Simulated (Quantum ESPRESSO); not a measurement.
Here is a Quantum ESPRESSO 7.5 calculation.

Contents of pw.in:

```
&CONTROL
  calculation = 'scf'
  prefix = 'pwscf'
  outdir = './tmp'
  pseudo_dir = './pseudo'
  tprnfor = .true.
  tstress = .true.
  disk_io = 'low'
/
&SYSTEM
  ibrav = 0
  nat = 2
  ntyp = 2
  ecutwfc = 70
  nbnd = 20
  occupations = 'smearing'
  smearing = 'fd'
  degauss = 0.00367493
/
&ELECTRONS
  conv_thr = 4d-10
  electron_maxstep = 120
  mixing_beta = 0.5
/
ATOMIC_SPECIES
Mg    24.3050 12_Mg_10_1.9_2.0_pbe_v1.0.upf
Se    78.9710 34_Se_16_1.9_2.1_pbe_n_v1.0.upf
CELL_PARAMETERS angstrom
   4.4902595100    0.0000000000    0.0000000000
  -2.2451297500    3.8886788000    0.0000000000
   0.0000000000    0.0000000000    2.7588116000
ATOMIC_POSITIONS angstrom
Mg     0.0000000000    0.0000000000    0.0000000000
Se     2.2451297791    1.2962262537    1.3794058000
K_POINTS automatic
7 7 10 0 0 0
```

The input pp_density.in:

```
&INPUTPP
  prefix = 'pwscf'
  outdir = './tmp'
  filplot = 'density.dat'
  plot_num = 0
/
&PLOT
  nfile = 1
  filepp(1) = 'density.dat'
  iflag = 3
  output_format = 6
  fileout = 'density.cube'
/
```

The input pp_potential.in:

```
&INPUTPP
  prefix = 'pwscf'
  outdir = './tmp'
  filplot = 'potential.dat'
  plot_num = 11
/
&PLOT
  nfile = 1
  filepp(1) = 'potential.dat'
  iflag = 3
  output_format = 6
  fileout = 'potential.cube'
/
```

File pp_elf.in:

```
&INPUTPP
  prefix = 'pwscf'
  outdir = './tmp'
  filplot = 'elf.dat'
  plot_num = 8
/
&PLOT
  nfile = 1
  filepp(1) = 'elf.dat'
  iflag = 3
  output_format = 6
  fileout = 'elf.cube'
/
```

bands.in

```
&CONTROL
  calculation = 'bands'
  prefix = 'pwscf'
  outdir = './tmp'
  pseudo_dir = './pseudo'
  disk_io = 'low'
  verbosity = 'high'
/
&SYSTEM
  ibrav = 0
  nat = 2
  ntyp = 2
  ecutwfc = 70
  nbnd = 20
  occupations = 'smearing'
  smearing = 'fd'
  degauss = 0.00367493
/
&ELECTRONS
  conv_thr = 1d-08
  electron_maxstep = 120
  mixing_beta = 0.5
  diago_full_acc = .true.
/
ATOMIC_SPECIES
Mg    24.3050 12_Mg_10_1.9_2.0_pbe_v1.0.upf
Se    78.9710 34_Se_16_1.9_2.1_pbe_n_v1.0.upf
CELL_PARAMETERS angstrom
   4.4902595100    0.0000000000    0.0000000000
  -2.2451297500    3.8886788000    0.0000000000
   0.0000000000    0.0000000000    2.7588116000
ATOMIC_POSITIONS angstrom
Mg     0.0000000000    0.0000000000    0.0000000000
Se     2.2451297791    1.2962262537    1.3794058000
K_POINTS crystal
60
 0.0000000000  0.0000000000  0.0000000000 1
 0.1000000000  0.0000000000  0.0000000000 1
 0.2000000000  0.0000000000  0.0000000000 1
 0.3000000000  0.0000000000  0.0000000000 1
 0.4000000000  0.0000000000  0.0000000000 1
 0.5000000000  0.0000000000  0.0000000000 1
 0.4444444444  0.1111111111  0.0000000000 1
 0.3888888889  0.2222222222  0.0000000000 1
 0.3333333333  0.3333333333  0.0000000000 1
 0.2777777778  0.2777777778  0.0000000000 1
 0.2222222222  0.2222222222  0.0000000000 1
 0.1666666667  0.1666666667  0.0000000000 1
 0.1111111111  0.1111111111  0.0000000000 1
 0.0555555556  0.0555555556  0.0000000000 1
 0.0000000000  0.0000000000  0.0000000000 1
 0.0000000000  0.0000000000  0.0625000000 1
 0.0000000000  0.0000000000  0.1250000000 1
 0.0000000000  0.0000000000  0.1875000000 1
 0.0000000000  0.0000000000  0.2500000000 1
 0.0000000000  0.0000000000  0.3125000000 1
 0.0000000000  0.0000000000  0.3750000000 1
 0.0000000000  0.0000000000  0.4375000000 1
 0.0000000000  0.0000000000  0.5000000000 1
 0.0833333333  0.0000000000  0.5000000000 1
 0.1666666667  0.0000000000  0.5000000000 1
 0.2500000000  0.0000000000  0.5000000000 1
 0.3333333333  0.0000000000  0.5000000000 1
 0.4166666667  0.0000000000  0.5000000000 1
 0.5000000000  0.0000000000  0.5000000000 1
 0.4444444444  0.1111111111  0.5000000000 1
 0.3888888889  0.2222222222  0.5000000000 1
 0.3333333333  0.3333333333  0.5000000000 1
 0.2857142857  0.2857142857  0.5000000000 1
 0.2380952381  0.2380952381  0.5000000000 1
 0.1904761905  0.1904761905  0.5000000000 1
 0.1428571429  0.1428571429  0.5000000000 1
 0.0952380952  0.0952380952  0.5000000000 1
 0.0476190476  0.0476190476  0.5000000000 1
 0.0000000000  0.0000000000  0.5000000000 1
 0.5000000000  0.0000000000  0.5000000000 1
 0.5000000000  0.0000000000  0.4500000000 1
 0.5000000000  0.0000000000  0.4000000000 1
 0.5000000000  0.0000000000  0.3500000000 1
 0.5000000000  0.0000000000  0.3000000000 1
 0.5000000000  0.0000000000  0.2500000000 1
 0.5000000000  0.0000000000  0.2000000000 1
 0.5000000000  0.0000000000  0.1500000000 1
 0.5000000000  0.0000000000  0.1000000000 1
 0.5000000000  0.0000000000  0.0500000000 1
 0.5000000000  0.0000000000  0.0000000000 1
 0.3333333333  0.3333333333  0.0000000000 1
 0.3333333333  0.3333333333  0.0555555556 1
 0.3333333333  0.3333333333  0.1111111111 1
 0.3333333333  0.3333333333  0.1666666667 1
 0.3333333333  0.3333333333  0.2222222222 1
 0.3333333333  0.3333333333  0.2777777778 1
 0.3333333333  0.3333333333  0.3333333333 1
 0.3333333333  0.3333333333  0.3888888889 1
 0.3333333333  0.3333333333  0.4444444444 1
 0.3333333333  0.3333333333  0.5000000000 1
```

Potentials or basis: SPMS 1.0 PBE.

The run is started by

```bash
$ OMP_NUM_THREADS=1 pw.x -in pw.in > pw.out
$ OMP_NUM_THREADS=1 pp.x -in pp_density.in > pp_density.out
$ OMP_NUM_THREADS=1 pp.x -in pp_potential.in > pp_potential.out
$ OMP_NUM_THREADS=1 pp.x -in pp_elf.in > pp_elf.out
$ OMP_NUM_THREADS=1 pw.x -in bands.in > bands.out
```

(1) What does it give for the band gap on the k mesh?

(2) Predict the pressure.

Results:

(1) none (metal or under the smearing width).

(2) 2.7 GPa.

The PBE band structure behind this (2 atoms in its input) took 58 s on one thread of Arm Neoverse V2. The host was shared with other jobs.
